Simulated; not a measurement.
# Ni27HC18 slab: levels of theory, part 2 of 2

The task, for Ni27HC18 slab: compare levels of theory; the runs are relaxing the atoms, phonons and single point.

DFT PBE+D3(BJ), scalar-relativistic, plane waves, PAW, and further levels as typed in the inputs. Earlier steps stand in the parts before.

### Step 3. Phonons

It takes the final geometry of step 2.

input.yaml reads:

```yaml
crystal:
  lattice:
    - [7.4755328907, 0.0, 0.0]
    - [3.7377664454, 6.4740013902, 0.0]
    - [0.0, 0.0, 23.1891646972]
  atoms:
    - { symbol: Ni, position: [0.1111111111, 0.1111111111, 0.3665505037], spin: 0.6 }
    - { symbol: Ni, position: [0.4444444444, 0.1111111111, 0.3665505037], spin: 0.6 }
    - { symbol: Ni, position: [0.7777777778, 0.1111111111, 0.3665505037], spin: 0.6 }
    - { symbol: Ni, position: [0.1111111111, 0.4444444444, 0.3665505037], spin: 0.6 }
    - { symbol: Ni, position: [0.4444444444, 0.4444444444, 0.3665505037], spin: 0.6 }
    - { symbol: Ni, position: [0.7777777778, 0.4444444444, 0.3665505037], spin: 0.6 }
    - { symbol: Ni, position: [0.1111111111, 0.7777777778, 0.3665505037], spin: 0.6 }
    - { symbol: Ni, position: [0.4444444444, 0.7777777778, 0.3665505037], spin: 0.6 }
    - { symbol: Ni, position: [0.7777777778, 0.7777777778, 0.3665505037], spin: 0.6 }
    - { symbol: Ni, position: [-0.1116693048, 0.2225013191, 0.4515076915], spin: 0.6 }
    - { symbol: Ni, position: [0.2225013191, 0.2225013191, 0.4515076915], spin: 0.6 }
    - { symbol: Ni, position: [0.5553911144, 0.2225511045, 0.4522330804], spin: 0.6 }
    - { symbol: Ni, position: [-0.1113536386, 0.5560406106, 0.4518764187], spin: 0.6 }
    - { symbol: Ni, position: [0.2225511045, 0.5553911144, 0.4522330804], spin: 0.6 }
    - { symbol: Ni, position: [0.5553911144, 0.5553911144, 0.4522330804], spin: 0.6 }
    - { symbol: Ni, position: [-0.1113536386, 0.8886463614, 0.4518764187], spin: 0.6 }
    - { symbol: Ni, position: [0.2225013191, 0.8883306952, 0.4515076915], spin: 0.6 }
    - { symbol: Ni, position: [0.5560406106, 0.8886463614, 0.4518764187], spin: 0.6 }
    - { symbol: Ni, position: [0.0002165976, 0.0002165976, 0.5367992794], spin: 0.6 }
    - { symbol: Ni, position: [0.3329001382, 0.0002165976, 0.5367992794], spin: 0.6 }
    - { symbol: Ni, position: [0.665722261, 0.0018888113, 0.5381703595], spin: 0.6 }
    - { symbol: Ni, position: [0.0002165976, 0.3329001382, 0.5367992794], spin: 0.6 }
    - { symbol: Ni, position: [0.3343034063, 0.3343034063, 0.5388625264], spin: 0.6 }
    - { symbol: Ni, position: [0.6647265206, 0.3343034063, 0.5388625264], spin: 0.6 }
    - { symbol: Ni, position: [0.0018888113, 0.665722261, 0.5381703595], spin: 0.6 }
    - { symbol: Ni, position: [0.3343034063, 0.6647265206, 0.5388625264], spin: 0.6 }
    - { symbol: Ni, position: [0.665722261, 0.665722261, 0.5381703595], spin: 0.6 }
    - { symbol: C, position: [-7.63916e-05, -7.63916e-05, 0.6263309426] }
    - { symbol: C, position: [0.1111111111, 0.1111111111, 0.625877376] }
    - { symbol: C, position: [-7.63916e-05, 0.3334861166, 0.6263309426] }
    - { symbol: C, position: [0.1119417677, 0.4441732462, 0.6275704045] }
    - { symbol: C, position: [-0.0001735949, 0.6667534641, 0.6299839901] }
    - { symbol: C, position: [0.1119417677, 0.7772183194, 0.6275704045] }
    - { symbol: C, position: [0.3334861166, -7.63916e-05, 0.6263309426] }
    - { symbol: C, position: [0.4441732462, 0.1119417677, 0.6275704045] }
    - { symbol: C, position: [0.3338512826, 0.3338512826, 0.6277936797] }
    - { symbol: C, position: [0.4444444444, 0.4444444444, 0.6485481339] }
    - { symbol: C, position: [0.3338512826, 0.6656307681, 0.6277936797] }
    - { symbol: C, position: [0.4441732462, 0.7772183194, 0.6275704045] }
    - { symbol: C, position: [0.6667534641, -0.0001735949, 0.6299839901] }
    - { symbol: C, position: [0.7772183194, 0.1119417677, 0.6275704045] }
    - { symbol: C, position: [0.6656307681, 0.3338512826, 0.6277936797] }
    - { symbol: C, position: [0.7772183194, 0.4441732462, 0.6275704045] }
    - { symbol: C, position: [0.6667534641, 0.6667534641, 0.6299839901] }
    - { symbol: C, position: [0.7777777778, 0.7777777778, 0.6310097193] }
    - { symbol: H, position: [0.4444444444, 0.4444444444, 0.6967219756] }
magnetization:
  spin_polarized: true
scf:
  occupations: { method: gaussian, width: 0.1 }
output:
  populations: true
hamiltonian:
  xc: pbe
  dispersion: d3bj
kpoints:
  mp_grid: { grid: [4, 4, 1] }
efield:
  axis: 3
  dipole_correction: true
phonons:
  method: fd
  supercell: [1, 1, 1]
  amplitude: 0.015
  rigid_motions: translations
  displaced_sites: [36, 45]
```

Started as:

```
$ dft run input.yaml --threads 8 --pin off --max-ram 20480MiB --backend cpu --events-out ev --progress --plain --runs-dir out
```

The program printed (excerpt; [...] marks lines left out):

```text
Warning: RAYON_NUM_THREADS=8 ignored (pool sized by the plan → 8); use --threads N
[...]
Pseudopotentials: kind: paw
Pseudopotential: Ni, paw, valence charge 18, recommended cutoff 420 eV (normal), Ni.paw
Pseudopotential: C, paw, valence charge 4, recommended cutoff 420 eV (normal), C.paw
Pseudopotential: H, paw, valence charge 1, recommended cutoff 420 eV (normal), H.paw
Functional definition: PBE
[...]
Crystal: 46 atoms, lattice volume = 1122.277 Å³
Basis set: ecut = 420 eV, 21989 PW (Γ), exchange–correlation on 100×100×320 points (8 copies of the dense FFT grid, shifted against one another)
Bands: 346, of which v1, the nominal top of the filled ones, is band 280 counted from 1 (279 counted from 0)
Symmetry: 6 space group operations
k-points: 4 of 16 (time reversal used)
[...]
Starting moments: Σ|m| = 16.2 μB on 27 of 46 sites
[...]
    17     Ni     17.7377     0.7666
    18     Ni     17.6686     0.5588
    19     Ni     17.6686     0.5588
    20     Ni     17.6618     0.6112
    21     Ni     17.6686     0.5588
    22     Ni     17.6718     0.5328
    23     Ni     17.6718     0.5328
    24     Ni     17.6618     0.6112
    25     Ni     17.6718     0.5328
    26     Ni     17.6618     0.6112
    27      C      4.0627    -0.0283
    28      C      4.0345     0.0395
    29      C      4.0627    -0.0283
    30      C      4.0323     0.0475
    31      C      4.0701    -0.0073
    32      C      4.0323     0.0475
    33      C      4.0627    -0.0283
    34      C      4.0323     0.0475
    35      C      4.0769    -0.0270
    36      C      4.1117     0.0011
    37      C      4.0769    -0.0270
    38      C      4.0323     0.0475
    39      C      4.0701    -0.0073
    40      C      4.0323     0.0475
    41      C      4.0769    -0.0270
    42      C      4.0323     0.0475
    43      C      4.0701    -0.0073
    44      C      4.0195     0.0364
    45      H      0.8291    -0.0001
  spilling = 0.011214 (of n_electrons = 559.000000)
```

Wall time 14 min (8 threads of Arm Neoverse V2, shared host); peak memory 14 GiB.

### Step 4. Single point: PBE

It takes the final geometry of step 2.

Changes to input.yaml since step 3:

```diff
@@ -57,2 +57,3 @@
 output:
+  forces: true
   populations: true
@@ -60,3 +61,2 @@
   xc: pbe
-  dispersion: d3bj
 kpoints:
@@ -66,7 +66 @@
   dipole_correction: true
-phonons:
-  method: fd
-  supercell: [1, 1, 1]
-  amplitude: 0.015
-  rigid_motions: translations
-  displaced_sites: [36, 45]
```

Started as:

```
$ dft run input.yaml --threads 8 --pin off --max-ram 20480MiB --backend cpu --events-out ev --progress --plain --runs-dir out
```

The program printed (excerpt; [...] marks lines left out):

```text
Warning: RAYON_NUM_THREADS=8 ignored (pool sized by the plan → 8); use --threads N
[...]
[... 5 set-up lines as earlier in the session ...]
[...]
Crystal: 46 atoms, lattice volume = 1122.277 Å³
Basis set: ecut = 420 eV, 21989 PW (Γ), exchange–correlation on 100×100×320 points (8 copies of the dense FFT grid, shifted against one another)
Bands: 346, of which v1, the nominal top of the filled ones, is band 280 counted from 1 (279 counted from 0)
[... 1 set-up line as earlier in the session ...]
k-points: 4 of 16 (time reversal used)
[...]
Starting moments: Σ|m| = 16.2 μB on 27 of 46 sites
[...]
    17     Ni     17.7377     0.7666
    18     Ni     17.6686     0.5588
    19     Ni     17.6686     0.5588
    20     Ni     17.6618     0.6112
    21     Ni     17.6686     0.5588
    22     Ni     17.6718     0.5328
    23     Ni     17.6718     0.5328
    24     Ni     17.6618     0.6112
    25     Ni     17.6718     0.5328
    26     Ni     17.6618     0.6112
    27      C      4.0627    -0.0283
    28      C      4.0345     0.0395
    29      C      4.0627    -0.0283
    30      C      4.0323     0.0475
    31      C      4.0701    -0.0073
    32      C      4.0323     0.0475
    33      C      4.0627    -0.0283
    34      C      4.0323     0.0475
    35      C      4.0769    -0.0270
    36      C      4.1117     0.0011
    37      C      4.0769    -0.0270
    38      C      4.0323     0.0475
    39      C      4.0701    -0.0073
    40      C      4.0323     0.0475
    41      C      4.0769    -0.0270
    42      C      4.0323     0.0475
    43      C      4.0701    -0.0073
    44      C      4.0195     0.0364
    45      H      0.8291    -0.0001
  spilling = 0.011214 (of n_electrons = 559.000000)
```

Run time: 3 min. Hardware: 8 threads of Arm Neoverse V2, shared host; peak memory 9.9 GiB.

### Step 5. Single point: r2SCAN+rVV10

It takes the final geometry of step 2.

Changes to input.yaml since step 4:

```diff
@@ -60,3 +60,4 @@
 hamiltonian:
-  xc: pbe
+  xc: r2scan
+  dispersion: rvv10
 kpoints:
```

Started as:

```
$ dft run input.yaml --threads 8 --pin off --max-ram 20480MiB --backend cpu --events-out ev --progress --plain --runs-dir out
```

The program printed (excerpt; [...] marks lines left out):

```text
Warning: RAYON_NUM_THREADS=8 ignored (pool sized by the plan → 8); use --threads N
[...]
[... 1 set-up line as earlier in the session ...]
Pseudopotential: Ni, paw, valence charge 18, recommended cutoff 500 eV (meta_gga), Ni.paw
Pseudopotential: C, paw, valence charge 4, recommended cutoff 500 eV (meta_gga), C.paw
Pseudopotential: H, paw, valence charge 1, recommended cutoff 500 eV (meta_gga), H.paw
Functional definition: r2SCAN+rVV10
[...]
Crystal: 46 atoms, lattice volume = 1122.277 Å³
Basis set: ecut = 500 eV, 28591 PW (Γ), exchange–correlation on 256×256×768 points (64 copies of the dense FFT grid, shifted against one another)
Bands: 346, of which v1, the nominal top of the filled ones, is band 280 counted from 1 (279 counted from 0)
[... 1 set-up line as earlier in the session ...]
k-points: 4 of 16 (time reversal used)
[...]
rVV10 density: all electrons in the spheres
[...]
Starting moments: Σ|m| = 16.2 μB on 27 of 46 sites
[...]
    17     Ni     17.6956     0.9262
    18     Ni     17.6784     0.6939
    19     Ni     17.6784     0.6939
    20     Ni     17.6698     0.7398
    21     Ni     17.6784     0.6939
    22     Ni     17.6754     0.6738
    23     Ni     17.6754     0.6738
    24     Ni     17.6698     0.7398
    25     Ni     17.6754     0.6738
    26     Ni     17.6698     0.7398
    27      C      4.0794    -0.0465
    28      C      4.0265     0.0561
    29      C      4.0794    -0.0465
    30      C      4.0215     0.0672
    31      C      4.0876    -0.0257
    32      C      4.0215     0.0672
    33      C      4.0794    -0.0465
    34      C      4.0215     0.0672
    35      C      4.0970    -0.0443
    36      C      4.1023     0.0022
    37      C      4.0970    -0.0443
    38      C      4.0215     0.0672
    39      C      4.0876    -0.0257
    40      C      4.0215     0.0672
    41      C      4.0970    -0.0443
    42      C      4.0215     0.0672
    43      C      4.0876    -0.0257
    44      C      4.0085     0.0553
    45      H      0.8375     0.0032
  spilling = 0.011630 (of n_electrons = 559.000000)
```

It took 7.1 min on 8 threads of Arm Neoverse V2, shared host; peak memory 12 GiB.

### Step 6. Summary of results

This closing draws on all 2 parts.

```
step         level  energy (eV)  gap on the mesh (eV)  moment (μB/cell)  largest site moment (μB)     time
   2    PBE+D3(BJ)  -162205.009                  0.00             18.10                      0.78  8.5 min
   4           PBE  -162193.019                  0.00             18.10                      0.78    3 min
   5  r2SCAN+rVV10  -162325.754                  0.00             21.26                      0.93  7.1 min
```

Totals of different systems or levels have different zeros; only balanced differences at one level mean anything.

| quantity | value |
| --- | --- |
| local modes (step 3) | 690, 903, 903, 1214, 1214, 2777 cm⁻¹ |

**Reading.** All levels find no gap on the mesh. The modes of step 3 move 2 of the 46 atoms alone, the rest held, so they are local, harmonic estimates and the soft ones are least sound. The magnetic state reached may not be the lowest one.
